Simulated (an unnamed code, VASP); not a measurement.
# Co: VASP beside the unnamed code

```
Co
1.0
     0.00000    2.46263    2.46263
     2.46263    0.00000    2.46263
     2.46263    2.46263    0.00000
Co
2
Direct
  0.12500 0.12500 0.12500
  0.87500 0.87500 0.87500
```

Alike in both runs: task single point; functional PBE; k mesh 12 × 12 × 12; occupations fermi-dirac, width 0.1 eV; no spin polarisation.

|  | VASP | unnamed code |
| --- | --- | --- |
| version | VASP 6.6.1 | unnamed code |
| potentials or method | VASP PAW PBE potentials, release 64 (Co) | plane waves (420 eV) with PAW, scalar-relativistic |
| plane-wave cutoff (eV) | 520 | 420 |
| valence electrons in the cell | 18 | 34 |

The unnamed code gave:

- pressure (GPa): 0.0

**Question.** What did VASP give for the same quantities?

**Answer.** Pressure (GPa): -1.0.

The functional is the same, so the differences come from potentials, cutoffs and numerics. The two sets of potentials don't hold the same shells in valence.

Caveats: the run has no spin polarisation. Spin polarisation is off, so any magnetic state and its effect on volume and gap are missing.

Cost of the runs:

- unnamed code: 5 s of wall time on 1 thread of an Intel Xeon Platinum 8259CL (Skylake/Cascade Lake), started by `dft run input.yaml --threads 1 --pin off --max-ram 3584MiB --backend cpu --events-out ev --progress --plain --runs-dir out`.

Each run was timed once on a shared host, so it is rough. A time includes anything else that the run computed. The unnamed code was a development build.
